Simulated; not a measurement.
MoSTe as a Janus 1T monolayer, relaxed with r2SCAN, was run under altered settings. All numbers are computed, without spin polarisation but where a row says otherwise.

```yaml
crystal:
  lattice:
    - [3.34122, 0.00000, 0.00000]
    - [-1.67061, 2.89358, 0.00000]
    - [0.00000, 0.00000, 30.55030]
  atoms:
    - { symbol: Mo, position: [0.00000, 0.00000, 0.30050] }
    - { symbol: S, position: [0.33333, 0.66667, 0.34766] }
    - { symbol: Te, position: [0.66667, 0.33333, 0.23563] }
```
The sheet repeats along a and b alone.

The base run's other keys:
```yaml
crystal:
  periodic: [true, true, false]
kpoints:
  mp_grid: { grid: [6, 6, 1] }
hamiltonian:
  xc: hse06
scf:
  occupations: { method: fixed }
  n_extra_bands: 4
```

It takes 27 iterations with 5863 plane waves at 420 eV and 7 k points, and leaves a mean stress of -2.58 N/m. The gap over this mesh is 0.475 eV. It ran on 4 threads of Arm Neoverse N1, on a shared host.

Outcomes, with energy and stress as changes against the base:
```
                                 setting    outcome  ΔF (meV/atom)  Δ mean stress (N/m)  gap on the mesh (eV)  iterations  wall time
PBE hybrid, exx coeff 1.5, omega 0.3 1/Å    refused              –                    –                     –           –     0.04 s
                    scf.mixing.beta: 1.0  converged            0.0                  0.0                 0.475          24    2.2 min
```
A dash marks a value that wasn't obtained or can't be compared. Stress is positive in compression. The base took 2.5 min.

- PBE hybrid, exx coeff 1.5, omega 0.3 1/Å. It is rejected at once. Error: invalid value for `hamiltonian.xc.exx.coeff`: must be finite and in (0, 1]; got 1.5

Within 1 meV an atom, 0.1 N/m and 0.005 eV of the base stay: scf.mixing.beta: 1.0.

No spin-orbit coupling is included; it can move band edges with weight on the heavy atoms by tenths of an eV.

The program warns that its thresholds are loose for a hybrid's stress.

The meshes of the hybrids are coarse, so their gaps aren't converged to the digits shown.
